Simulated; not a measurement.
## Equation of state of tungsten, diamond

These are results of DFT, RPBE, plane waves (420 eV) with PAW, scalar-relativistic, not measurements. The PAW files were generated under PBE, with cores re-solved for the functional.

The cell is scaled uniformly from the relaxed one, with fractional coordinates and shape fixed. Energies are extrapolated to zero smearing, pressures are those at the given smearing. Magnetic state: spin not included.

```tsv
V (Å³/atom)	E − E₀ (meV/atom)	P (GPa)
22.222	156.2	18.65
23.232	64.0	11.18
24.242	14.5	5.05
25.252	0.0	-0.01
26.262	14.5	-4.18
27.272	52.8	-7.61
28.282	110.7	-10.42
```

Question: Fit a third-order Birch-Murnaghan equation.

Answer: V₀ = 25.22 Å³/atom, B₀ = 115 GPa, B₀′ = 3.8.

Timing: 7 timed runs behind this (RPBE equation of state; inputs of 2 atoms) took 0.67 to 0.92 s of wall time each (median 0.78 s), on 2 threads of Intel Xeon 6975P-C (Granite Rapids). The hosts were shared, and the program was a development build.
